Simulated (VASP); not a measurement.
## AlRu: single point with PBEsol

The system is AlRu, a slab with vacuum.

```xyz
8
Lattice="2.9762 0.0000 0.0000 0.0000 4.2090 0.0000 0.0000 0.0000 28.3334" Properties=species:S:1:pos:R:3 pbc="T T T"
Ru    0.0000    0.0000    6.0000
Ru    0.0000    2.1045    8.1277
Ru    0.0000    0.0000   10.1527
Ru    0.0000    2.1045   12.5496
Al    1.4881    2.1045    6.0000
Al    1.4881    0.0000    8.0588
Al    1.4881    2.1045   10.2456
Al    1.4881    0.0000   12.1069
```

The cell was built by a generator and needn't be a form met in nature.

```yaml
Program: VASP 6.6.1
Task: single point
Functional: PBEsol
Potentials_or_basis: VASP PAW PBE potentials, release 64 (Ru_pv, Al)
Cutoff: 520 eV
k_mesh: 12 × 8 × 1
Occupations: methfessel-paxton, width 0.1 eV
Spin: no spin polarisation
```

| Quantity | Value |
| --- | --- |
| Largest force | 1.832 eV/Å |
| Band gap on the k mesh | none (metal or under the smearing width) |

Forces on the atoms (eV/Å):
```
Ru   0.000  0.000 -0.151
Ru   0.000  0.000  0.050
Ru   0.000  0.000  0.007
Ru   0.000  0.000 -1.832
Al   0.000  0.000  0.152
Al   0.000  0.000  0.061
Al   0.000  0.000  0.325
Al   0.000  0.000  1.388
```

Levels at points of the mesh, in eV from the Fermi level:
| k point | band 31 | band 32 | band 33 | band 34 | band 35 | band 36 | band 37 | band 38 |
| --- | --- | --- | --- | --- | --- | --- | --- | --- |
| (0.00, 0.00, 0.00) | -0.44 | -0.17 | -0.07 | 0.02 | 0.04 | 0.10 | 0.18 | 0.40 |
| (0.50, 0.00, 0.00) | -0.33 | 0.03 | 0.37 | 0.84 | 1.07 | 2.20 | 2.34 | 2.40 |
| (0.00, 0.50, 0.00) | -0.81 | -0.75 | -0.16 | -0.01 | 0.27 | 0.30 | 0.55 | 0.65 |
| (0.50, 0.50, 0.00) | -0.58 | -0.46 | -0.20 | 0.02 | 0.56 | 0.82 | 1.09 | 1.25 |

Wall time 11 min on 1 thread of AMD EPYC 9R45 96-Core Processor (Zen 5), with other jobs on the host, peak memory 0.65 GiB.

Caveat: the PAW data sets were made with another functional, which shifts forces and pressure a little.
